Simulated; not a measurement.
# C56O8 slab: relaxing the atoms and single point

Aim: for C56O8 slab, 2 runs in a chain (relaxing the atoms and single point).

Method: DFT PBE, scalar-relativistic, plane waves, PAW.

## Step 1: The structure to begin with

It takes space group Pmma (No. 51, orthorhombic). Conventional cell: a = 2.522 Å, b = 2.522 Å, c = 29.093 Å, α = 90.00°, β = 90.00°, γ = 90.00°. C (site symmetry mm2) has 2 O at 1.47 Å and 2 C at 1.54 Å as nearest neighbours. C (site symmetry mm2) is surrounded by 4 C at 1.54 Å. Around O (site symmetry mm2) lie 2 C at 1.47 Å.

As a file:

```
CELL_PARAMETERS angstrom
5.04450 0.00000 0.00000
0.00000 5.04450 0.00000
0.00000 0.00000 29.09275
ATOMIC_POSITIONS crystal
C 0.00000 0.00000 0.69924
C 0.00000 0.50000 0.69924
C 0.50000 0.00000 0.69924
C 0.50000 0.50000 0.69924
C 0.25000 0.00000 0.66859
C 0.25000 0.50000 0.66859
C 0.75000 0.00000 0.66859
C 0.75000 0.50000 0.66859
C 0.25000 0.25000 0.63793
C 0.25000 0.75000 0.63793
C 0.75000 0.25000 0.63793
C 0.75000 0.75000 0.63793
C 0.00000 0.25000 0.60728
C 0.00000 0.75000 0.60728
C 0.50000 0.25000 0.60728
C 0.50000 0.75000 0.60728
C 0.00000 0.00000 0.57663
C 0.00000 0.50000 0.57663
C 0.50000 0.00000 0.57663
C 0.50000 0.50000 0.57663
C 0.25000 0.00000 0.54598
C 0.25000 0.50000 0.54598
C 0.75000 0.00000 0.54598
C 0.75000 0.50000 0.54598
C 0.25000 0.25000 0.51533
C 0.25000 0.75000 0.51533
C 0.75000 0.25000 0.51533
C 0.75000 0.75000 0.51533
C 0.00000 0.25000 0.48467
C 0.00000 0.75000 0.48467
C 0.50000 0.25000 0.48467
C 0.50000 0.75000 0.48467
C 0.00000 0.00000 0.45402
C 0.00000 0.50000 0.45402
C 0.50000 0.00000 0.45402
C 0.50000 0.50000 0.45402
C 0.25000 0.00000 0.42337
C 0.25000 0.50000 0.42337
C 0.75000 0.00000 0.42337
C 0.75000 0.50000 0.42337
C 0.25000 0.25000 0.39272
C 0.25000 0.75000 0.39272
C 0.75000 0.25000 0.39272
C 0.75000 0.75000 0.39272
C 0.00000 0.25000 0.36207
C 0.00000 0.75000 0.36207
C 0.50000 0.25000 0.36207
C 0.50000 0.75000 0.36207
C 0.00000 0.00000 0.33141
C 0.00000 0.50000 0.33141
C 0.50000 0.00000 0.33141
C 0.50000 0.50000 0.33141
C 0.25000 0.00000 0.30076
C 0.25000 0.50000 0.30076
C 0.75000 0.00000 0.30076
C 0.75000 0.50000 0.30076
O 0.00000 0.25000 0.72502
O 0.00000 0.75000 0.72502
O 0.50000 0.25000 0.72502
O 0.50000 0.75000 0.72502
O 0.25000 0.25000 0.27498
O 0.25000 0.75000 0.27498
O 0.75000 0.25000 0.27498
O 0.75000 0.75000 0.27498
```

## Step 2: Relaxing the atoms: C56O8 slab, no spin

Input file input.yaml:

```yaml
crystal:
  lattice:
    - [5.044499777, 0.0, 0.0]
    - [0.0, 5.044499777, 0.0]
    - [0.0, 0.0, 29.09275]
  atoms:
    - { symbol: C, position: [0.0, 0.0, 0.6992377826] }
    - { symbol: C, position: [0.0, 0.5, 0.6992377826] }
    - { symbol: C, position: [0.5, 0.0, 0.6992377826] }
    - { symbol: C, position: [0.5, 0.5, 0.6992377826] }
    - { symbol: C, position: [0.25, 0.0, 0.6685858161] }
    - { symbol: C, position: [0.25, 0.5, 0.6685858161] }
    - { symbol: C, position: [0.75, 0.0, 0.6685858161] }
    - { symbol: C, position: [0.75, 0.5, 0.6685858161] }
    - { symbol: C, position: [0.25, 0.25, 0.6379338495] }
    - { symbol: C, position: [0.25, 0.75, 0.6379338495] }
    - { symbol: C, position: [0.75, 0.25, 0.6379338495] }
    - { symbol: C, position: [0.75, 0.75, 0.6379338495] }
    - { symbol: C, position: [0.0, 0.25, 0.6072818829] }
    - { symbol: C, position: [0.0, 0.75, 0.6072818829] }
    - { symbol: C, position: [0.5, 0.25, 0.6072818829] }
    - { symbol: C, position: [0.5, 0.75, 0.6072818829] }
    - { symbol: C, position: [0.0, 0.0, 0.5766299164] }
    - { symbol: C, position: [0.0, 0.5, 0.5766299164] }
    - { symbol: C, position: [0.5, 0.0, 0.5766299164] }
    - { symbol: C, position: [0.5, 0.5, 0.5766299164] }
    - { symbol: C, position: [0.25, 0.0, 0.5459779498] }
    - { symbol: C, position: [0.25, 0.5, 0.5459779498] }
    - { symbol: C, position: [0.75, 0.0, 0.5459779498] }
    - { symbol: C, position: [0.75, 0.5, 0.5459779498] }
    - { symbol: C, position: [0.25, 0.25, 0.5153259833] }
    - { symbol: C, position: [0.25, 0.75, 0.5153259833] }
    - { symbol: C, position: [0.75, 0.25, 0.5153259833] }
    - { symbol: C, position: [0.75, 0.75, 0.5153259833] }
    - { symbol: C, position: [0.0, 0.25, 0.4846740167] }
    - { symbol: C, position: [0.0, 0.75, 0.4846740167] }
    - { symbol: C, position: [0.5, 0.25, 0.4846740167] }
    - { symbol: C, position: [0.5, 0.75, 0.4846740167] }
    - { symbol: C, position: [0.0, 0.0, 0.4540220502] }
    - { symbol: C, position: [0.0, 0.5, 0.4540220502] }
    - { symbol: C, position: [0.5, 0.0, 0.4540220502] }
    - { symbol: C, position: [0.5, 0.5, 0.4540220502] }
    - { symbol: C, position: [0.25, 0.0, 0.4233700836] }
    - { symbol: C, position: [0.25, 0.5, 0.4233700836] }
    - { symbol: C, position: [0.75, 0.0, 0.4233700836] }
    - { symbol: C, position: [0.75, 0.5, 0.4233700836] }
    - { symbol: C, position: [0.25, 0.25, 0.3927181171] }
    - { symbol: C, position: [0.25, 0.75, 0.3927181171] }
    - { symbol: C, position: [0.75, 0.25, 0.3927181171] }
    - { symbol: C, position: [0.75, 0.75, 0.3927181171] }
    - { symbol: C, position: [0.0, 0.25, 0.3620661505] }
    - { symbol: C, position: [0.0, 0.75, 0.3620661505] }
    - { symbol: C, position: [0.5, 0.25, 0.3620661505] }
    - { symbol: C, position: [0.5, 0.75, 0.3620661505] }
    - { symbol: C, position: [0.0, 0.0, 0.3314141839] }
    - { symbol: C, position: [0.0, 0.5, 0.3314141839] }
    - { symbol: C, position: [0.5, 0.0, 0.3314141839] }
    - { symbol: C, position: [0.5, 0.5, 0.3314141839] }
    - { symbol: C, position: [0.25, 0.0, 0.3007622174] }
    - { symbol: C, position: [0.25, 0.5, 0.3007622174] }
    - { symbol: C, position: [0.75, 0.0, 0.3007622174] }
    - { symbol: C, position: [0.75, 0.5, 0.3007622174] }
    - { symbol: O, position: [0.0, 0.25, 0.7250174012] }
    - { symbol: O, position: [0.0, 0.75, 0.7250174012] }
    - { symbol: O, position: [0.5, 0.25, 0.7250174012] }
    - { symbol: O, position: [0.5, 0.75, 0.7250174012] }
    - { symbol: O, position: [0.25, 0.25, 0.2749825988] }
    - { symbol: O, position: [0.25, 0.75, 0.2749825988] }
    - { symbol: O, position: [0.75, 0.25, 0.2749825988] }
    - { symbol: O, position: [0.75, 0.75, 0.2749825988] }
scf:
  occupations: { method: gaussian, width: 0.03 }
output:
  forces: true
  stress: false
  eigenvalues: true
  efg: {}
  write_density: true
  write_potential: true
  elf: true
  volumetric_format: npy
hamiltonian:
  xc: pbe
efield:
  axis: 3
  dipole_correction: true
kpoints:
  mp_grid: { grid: [6, 6, 1] }
relax:
  f_tol: 0.01
```

Started as:

```sh
dft run input.yaml --threads 8 --pin off --max-ram 20480MiB --backend cpu --events-out ev --progress --plain --runs-dir out
```

Standard output:

```text
Warning: RAYON_NUM_THREADS=8 ignored (pool sized by the plan → 8); use --threads N
Engine: dft, x86_64-unknown-linux-gnu
Pseudopotentials: kind: paw
Pseudopotential: C, paw, valence charge 4, recommended cutoff 420 eV (normal), C.paw
Pseudopotential: O, paw, valence charge 6, recommended cutoff 420 eV (normal), O.paw
Functional definition: PBE
  parameter kappa = 0.804
  parameter beta = 0.06672455060314922
  exchange = pbe_x(kappa = kappa, mu = beta*pi^2/3)
  correlation = pbe_c(beta = beta)
Crystal: 64 atoms, lattice volume = 740.323 Å³
Basis set: ecut = 420 eV, 14533 PW (Γ), exchange–correlation on 72×72×400 points (8 copies of the dense FFT grid, shifted against one another)
Bands: 200, of which v1, the nominal top of the filled ones, is band 136 counted from 1 (135 counted from 0)
Symmetry: 16 space group operations
k-points: 16 of 36
Non-local potential: C, projectors of the file, l = 0: 2, l = 1: 2, l = 2: 1
Non-local potential: O, projectors of the file, l = 0: 2, l = 1: 2, l = 2: 1
PAW form: soft (Blöchl's): semilocal exchange-correlation on the pseudo side does not see the compensation charge
PAW one-centre angular grid: C, 110 points (default); XC on 64 Gauss nodes
PAW one-centre angular grid: O, 110 points (default); XC on 64 Gauss nodes
Initial density: superposition of atomic densities (neutral atoms: chi_scale 0, normalization atom), corrected by the library's trained network
Initial wavefunctions: pseudopotential atomic-orbital guess
Functional: x = pbe(κ = 0.804, μ = 0.2195149727645171), c = pbe(β = 0.06672455060314922)
SCF iter   1: F=—  HF=-18569.305951 eV  |F-HF|=—  |Δ(HF+E_count)|=         —  Δρ=8.51e-3  dr2=2.61e0  ethr=1.77e-3  p=-0.000 e·Å  D=-8.45e-14 V/Å  ΔV_dip=0.00 eV  dr2_dipole=2.94e-8  V_vac-E_F(+/−)=5.36/5.36 eV  ⟨swp⟩=7.2  Hψ=16671  notcnv=0  defer=554
efield: sawtooth ramp at fractional position 0.9500 (placed from the atoms, in the widest stretch of the axis that holds none; the zero of the levels goes with the place), width 0.1000; the density the first Hamiltonian is built on has a dipole p = -0.000 e·Å; the dipole correction subtracts the counter field D = -8.45e-14 V/Å, which shifts the + side's vacuum level by +0.00 eV against the − side's; the planar-averaged density in the ramp window peaks in size at 1.2e-4 e/Å³
preconditioner: auto → Resta (q_TF=auto, 2.309 Å⁻¹)  ε∞=2.8  [insulator: Δε(μ)=1.332 eV  Ē_g=16.774 eV  σ=0.030 eV  W_gap=1.00  n_scr=148 (ndim 8)  ℏωp=22.5 eV  f_vac=0.470  D(μ)=0.00/eV (n_scr^D=0)  ε∞_Penn≈2.8  vacuum switching on, ρ_ref=2.0e-2 e/Å³]
SCF iter   2: F=—  HF=-18568.847333 eV  |F-HF|=—  |Δ(HF+E_count)|=   4.59e-1  Δρ=5.87e-3  dr2=1.42e-1  ethr=9.60e-4  p=-0.000 e·Å  D=-2.19e-5 V/Å  ΔV_dip=0.00 eV  dr2_dipole=3.98e-8  V_vac-E_F(+/−)=5.77/5.77 eV  ⟨swp⟩=2.2  Hψ=4307  notcnv=0  defer=929
SCF iter   3: F=—  HF=-18568.819623 eV  |F-HF|=—  |Δ(HF+E_count)|=   2.77e-2  Δρ=2.17e-3  dr2=1.87e-2  ethr=5.21e-5  p=-0.000 e·Å  D=-8.89e-7 V/Å  ΔV_dip=0.00 eV  dr2_dipole=6.17e-14  V_vac-E_F(+/−)=5.76/5.76 eV  ⟨swp⟩=2.8  Hψ=5709  notcnv=0  defer=941
SCF iter   4: F=—  HF=-18568.821626 eV  |F-HF|=—  |Δ(HF+E_count)|=   2.00e-3  Δρ=6.11e-4  dr2=2.12e-3  ethr=6.87e-6  p=-0.000 e·Å  D=-4.35e-6 V/Å  ΔV_dip=0.00 eV  dr2_dipole=9.60e-10  V_vac-E_F(+/−)=5.78/5.78 eV  ⟨swp⟩=2.0  Hψ=4589  notcnv=0  defer=941
SCF iter   5: F=—  HF=-18568.820564 eV  |F-HF|=—  |Δ(HF+E_count)|=   1.06e-3  Δρ=1.66e-4  dr2=1.12e-4  ethr=7.80e-7  p=-0.000 e·Å  D=-6.25e-7 V/Å  ΔV_dip=0.00 eV  dr2_dipole=1.01e-12  V_vac-E_F(+/−)=5.79/5.79 eV  ⟨swp⟩=2.9  Hψ=4857  notcnv=0  defer=941
SCF iter   6: F=—  HF=-18568.820585 eV  |F-HF|=—  |Δ(HF+E_count)|=   2.17e-5  Δρ=4.23e-5  dr2=1.44e-5  ethr=4.14e-8  p=0.000 e·Å  D=7.11e-8 V/Å  ΔV_dip=-0.00 eV  dr2_dipole=6.27e-12  V_vac-E_F(+/−)=5.79/5.79 eV  ⟨swp⟩=2.8  Hψ=4928  notcnv=0  defer=941
iter 7 did not close the SCF: its close was put off until two iterations running show no level that it waits for move by more than its bar (scf_convergence_deferred on its scf_iter line)
[... 234 lines left out ...]
--- Band table (eV; the first three rows and the last of 16) ---
[... 4 lines left out ...]
--- Relaxed structure (5 steps of the walk, 5 accepted, 0 SCFs on fresh bases) ---
  F+E_penalty+E_count = -18569.27343863 eV   max|allowed force component| = 3.469e-3 eV/Å
  atoms:
    - { symbol: C, position: [-1.9910241817615384e-19, 7.456798669675746e-38, 0.6990304782677652] }
    - { symbol: C, position: [-1.9910241817615384e-19, 0.5, 0.6990304782677652] }
    - { symbol: C, position: [0.5, 7.456798669675746e-38, 0.6990304782677652] }
    - { symbol: C, position: [0.5, 0.5, 0.6990304782677652] }
    - { symbol: C, position: [0.25, 7.456798669675746e-38, 0.6689336799115804] }
    - { symbol: C, position: [0.25, 0.5, 0.6689336799115804] }
    - { symbol: C, position: [0.75, 7.456798669675746e-38, 0.6689336799115804] }
    - { symbol: C, position: [0.75, 0.5, 0.6689336799115804] }
    - { symbol: C, position: [0.25, 0.25, 0.6381424788640087] }
    - { symbol: C, position: [0.25, 0.75, 0.6381424788640087] }
    - { symbol: C, position: [0.75, 0.25, 0.6381424788640087] }
    - { symbol: C, position: [0.75, 0.75, 0.6381424788640087] }
    - { symbol: C, position: [1.509146176676872e-19, 0.25, 0.6074390143619213] }
    - { symbol: C, position: [1.509146176676873e-19, 0.75, 0.6074390143619213] }
    - { symbol: C, position: [0.5, 0.25, 0.6074390143619213] }
    - { symbol: C, position: [0.5, 0.75, 0.6074390143619213] }
    - { symbol: C, position: [1.10502403016976e-19, 7.456798669675746e-38, 0.5767449708884267] }
    - { symbol: C, position: [1.10502403016976e-19, 0.5, 0.5767449708884267] }
    - { symbol: C, position: [0.5, 7.456798669675746e-38, 0.5767449708884267] }
    - { symbol: C, position: [0.5, 0.5, 0.5767449708884267] }
    - { symbol: C, position: [0.25, 7.456798669675746e-38, 0.5460466029276234] }
    - { symbol: C, position: [0.25, 0.5, 0.5460466029276234] }
    - { symbol: C, position: [0.75, 7.456798669675746e-38, 0.5460466029276234] }
    - { symbol: C, position: [0.75, 0.5, 0.5460466029276234] }
    - { symbol: C, position: [0.25, 0.25, 0.5153491246105253] }
    - { symbol: C, position: [0.25, 0.75, 0.5153491246105253] }
    - { symbol: C, position: [0.75, 0.25, 0.5153491246105253] }
    - { symbol: C, position: [0.75, 0.75, 0.5153491246105253] }
    - { symbol: C, position: [-2.222593376286567e-20, 0.25, 0.4846508751811817] }
    - { symbol: C, position: [-2.2225933762865658e-20, 0.75, 0.4846508751811817] }
    - { symbol: C, position: [0.5, 0.25, 0.4846508751811817] }
    - { symbol: C, position: [0.5, 0.75, 0.4846508751811817] }
    - { symbol: C, position: [-6.593723315092516e-20, 7.456798669675746e-38, 0.45395339671897766] }
    - { symbol: C, position: [-6.593723315092508e-20, 0.5, 0.45395339671897766] }
    - { symbol: C, position: [0.5, 7.456798669675746e-38, 0.45395339671897766] }
    - { symbol: C, position: [0.5, 0.5, 0.45395339671897766] }
    - { symbol: C, position: [0.25, 7.456798669675746e-38, 0.4232550295395513] }
    - { symbol: C, position: [0.25, 0.5, 0.4232550295395513] }
    - { symbol: C, position: [0.75, 7.456798669675746e-38, 0.4232550295395513] }
    - { symbol: C, position: [0.75, 0.5, 0.4232550295395513] }
    - { symbol: C, position: [0.25, 0.25, 0.39256098702357445] }
    - { symbol: C, position: [0.25, 0.75, 0.39256098702357445] }
    - { symbol: C, position: [0.75, 0.25, 0.39256098702357445] }
    - { symbol: C, position: [0.75, 0.75, 0.39256098702357445] }
    - { symbol: C, position: [-2.0037297789765088e-19, 0.25, 0.36185752326803833] }
    - { symbol: C, position: [-2.0037297789765088e-19, 0.75, 0.36185752326803833] }
    - { symbol: C, position: [0.5, 0.25, 0.36185752326803833] }
    - { symbol: C, position: [0.5, 0.75, 0.36185752326803833] }
    - { symbol: C, position: [-3.3409916206155836e-19, 7.456798669675746e-38, 0.33106632170763767] }
    - { symbol: C, position: [-3.3409916206155846e-19, 0.5, 0.33106632170763767] }
    - { symbol: C, position: [0.5, 7.456798669675746e-38, 0.33106632170763767] }
    - { symbol: C, position: [0.5, 0.5, 0.33106632170763767] }
    - { symbol: C, position: [0.25, 7.456798669675746e-38, 0.3009695208685665] }
    - { symbol: C, position: [0.25, 0.5, 0.3009695208685665] }
    - { symbol: C, position: [0.75, 7.456798669675746e-38, 0.3009695208685665] }
    - { symbol: C, position: [0.75, 0.5, 0.3009695208685665] }
    - { symbol: O, position: [1.9673051601866156e-18, 0.25, 0.7270657484087915] }
    - { symbol: O, position: [1.9673051601866156e-18, 0.75, 0.7270657484087915] }
    - { symbol: O, position: [0.5, 0.25, 0.7270657484087915] }
    - { symbol: O, position: [0.5, 0.75, 0.7270657484087915] }
    - { symbol: O, position: [0.25, 0.25, 0.272934247451831] }
    - { symbol: O, position: [0.25, 0.75, 0.272934247451831] }
    - { symbol: O, position: [0.75, 0.25, 0.272934247451831] }
    - { symbol: O, position: [0.75, 0.75, 0.272934247451831] }
```

Run time: 3.6 min. Hardware: 8 threads of Intel Xeon Platinum 8488C (Sapphire Rapids), shared host; peak memory 5.8 GiB.

Step by step:

| step | energy from step 1 (eV/cell) | largest force component (eV/Å) |
| --- | --- | --- |
| 1 | 0.0000 | 1.7901 |
| 2 | -0.3591 | 0.8694 |
| 3 | -0.4524 | 0.0569 |
| 4 | -0.4529 | 0.0035 |
| 5 | -0.4529 | 0.0035 |

Step 1 is the start.

A dipole layer in the vacuum cancels the field that periodic copies would set up if the slab's two faces differ.

Density in a lattice plane of the grid's cell (edges 5.04 and 29.09 Å, at 0.250 of the third edge), which holds C and O.

Values in e/Å³, 12 rows by 6 columns:
```
0.00 0.00 0.00 0.00 0.00 0.00
0.00 0.00 0.00 0.00 0.00 0.00
1.46 0.20 0.20 1.46 0.20 0.20
0.10 0.44 0.44 0.10 0.44 0.44
0.93 0.21 0.21 0.93 0.21 0.21
1.50 1.58 1.58 1.50 1.58 1.58
0.10 0.58 0.58 0.10 0.58 0.58
0.67 0.18 0.18 0.67 0.18 0.18
0.07 0.77 0.77 0.07 0.77 0.77
0.00 0.00 0.00 0.00 0.00 0.00
0.00 0.00 0.00 0.00 0.00 0.00
0.00 0.00 0.00 0.00 0.00 0.00
```
Columns run along the first of these edges and rows up along the second, over one cell in 6 and 12 even steps from the bottom left corner. Atoms in the plane (fractional): C at (0.25, 0.64), C at (0.75, 0.64), C at (0.00, 0.61), C at (0.50, 0.61), C at (0.25, 0.52), C at (0.75, 0.52), C at (1.00, 0.48), C at (0.50, 0.48), C at (0.25, 0.39), C at (0.75, 0.39), C at (1.00, 0.36), C at (0.50, 0.36), O at (0.00, 0.73), O at (0.50, 0.73), O at (0.25, 0.27), O at (0.75, 0.27).

ELF in the same plane.

Values, 12 rows by 6 columns:
```
0.00 0.00 0.00 0.00 0.00 0.00
0.00 0.00 0.00 0.00 0.00 0.00
0.88 0.56 0.56 0.88 0.56 0.56
0.02 0.38 0.38 0.02 0.38 0.38
0.65 0.14 0.14 0.65 0.14 0.14
0.52 0.88 0.88 0.52 0.88 0.88
0.02 0.48 0.48 0.02 0.48 0.48
0.56 0.10 0.10 0.56 0.10 0.10
0.03 0.87 0.87 0.03 0.87 0.87
0.00 0.00 0.00 0.00 0.00 0.00
0.00 0.00 0.00 0.00 0.00 0.00
0.00 0.00 0.00 0.00 0.00 0.00
```
Columns run along the first of these edges and rows up along the second, over one cell in 6 and 12 even steps from the bottom left corner. Atoms in the plane (fractional): C at (0.25, 0.64), C at (0.75, 0.64), C at (0.00, 0.61), C at (0.50, 0.61), C at (0.25, 0.52), C at (0.75, 0.52), C at (1.00, 0.48), C at (0.50, 0.48), C at (0.25, 0.39), C at (0.75, 0.39), C at (1.00, 0.36), C at (0.50, 0.36), O at (0.00, 0.73), O at (0.50, 0.73), O at (0.25, 0.27), O at (0.75, 0.27).

Both are smooth fields of the valence electrons: close to the nuclei they are not physical.

The highest ELF values outside the cores: 0.96 on the C–C line, 0.7 Å from C; 0.91 beside O, off the lines to its neighbours, 0.5 Å from O; 0.85 on the C–O line, 0.7 Å from C.

(Part 1 of 2 ends here.)
